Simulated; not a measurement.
The computed numbers are results of PBE with spin–orbit coupling (two-component spinors) in a plane-wave PAW code at 420 eV, 10×10×10 k-mesh, Gaussian smearing of 0.05 eV; PAW files: the program's generated set soft_2.

A compound XNi2P2 has these computed properties.

* Space group: I4/mmm (No. 139)
* Conventional cell: a = 4.008 Å, b = 4.008 Å, c = 9.681 Å, α = 90.00°, β = 90.00°, γ = 90.00°
* Volume: 15.55 Å³/atom
* Band gap: zero (metallic)
* Density of states at the Fermi level: 0.41 states/(eV·atom)
* Magnetic state: non-magnetic (the starting moments died out)
* Site spin moments: none
* f electrons (orthogonalised atomic orbitals): X 0.26
* Formation energy from the elements (0 K, uncorrected): -1.01 eV/atom

Spin axis [001].

Sites: X on 2a, Ni on 4d, P on 4e.

Task: Which element is X?
A. Ba
B. Cs
C. La
D. Pr

Result: C. X is La, so the compound is LaNi2P2.

The start was a prototype's sites filled with these elements; the Crystallography Open Database holds the compound in this structure.

The starting moments died out; a magnetic state reached from other starts isn't excluded.

Run time: the run behind this (5 atoms in its input, 3 SCF iterations) took 6.9 min of wall time on 4 threads of Intel Xeon at 2.5 GHz (Skylake/Cascade Lake), with a peak memory of 2.8 GiB. The host was shared with other jobs. The program was a development build.
